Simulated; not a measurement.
# Ca2Si: a single-point run

Wanted: a converged single-point run for Ca2Si, and a check of what comes out. The structure is shown as the input types it. The cell is built on a prototype (antifluorite) and needn't be the phase found in nature.

Method: density functional or hybrid calculation with the settings of its input, plane waves (as first typed).

5 further runs of the same task are left out: 1 for a known fault of the program, 4 that didn't finish.

### 1 The system as given

It takes space group Fm-3m (No. 225, cubic). Conventional cell: a = 7.159 Å, b = 7.159 Å, c = 7.159 Å, α = 90.00°, β = 90.00°, γ = 90.00°. Si (site symmetry m-3m) has 8 Ca at 3.10 Å as nearest neighbours. Around Ca (site symmetry -43m) lie 4 Si at 3.10 Å.

Structure file:

```xyz
3
Lattice="0.0000 3.5797 3.5797 3.5797 0.0000 3.5797 3.5797 3.5797 0.0000" Properties=species:S:1:pos:R:3 pbc="T T T"
Si    0.0000    0.0000    0.0000
Ca    1.7899    1.7899    1.7899
Ca    5.3696    5.3696    5.3696
```

### 2 Input and run

input.yaml reads:

```yaml
crystal:
  lattice:
    - [0.0, 3.5797138328, 3.5797138328]
    - [3.5797138328, 0.0, 3.5797138328]
    - [3.5797138328, 3.5797138328, 0.0]
  atoms:
    - { symbol: Si, position: [0.0, 0.0, 0.0] }
    - { symbol: Ca, position: [0.25, 0.25, 0.25] }
    - { symbol: Ca, position: [0.75, 0.75, 0.75] }
kpoints:
  mp_grid: { grid: [4, 4, 4] }
hamiltonian:
  xc: pbe
scf:
  occupations: { method: fixed }
  n_extra_bands: 4
  max_iter: 50
output:
  forces: true
  stress: true
  eigenvalues: true
basis:
  ecutwfc: 120
```

Launch:

```bash
> dft run input.yaml --threads 4 --pin off --max-ram 3686MiB --backend cpu --events-out ev --progress --plain --runs-dir out
```

What happens when this is run?

The program finished normally, with warnings (cutoff below recommended). Its log warns: «basis.ecutwfc = 120 eV is below the records' recommended 420 eV ...»

In the input, basis.ecutwfc is 120. The cutoff lies far under what these potentials need. The potentials' recommended cutoff is 420 eV.

The test: delete basis.ecutwfc (the default then holds).

Run times: of two timed runs behind this (inputs of 3 atoms), the shorter needed 0.18 s of wall time and the longer 0.33 s, on 4 threads (processor not recorded). Of these: PBE single point, 0.33 s. The program was a development build.
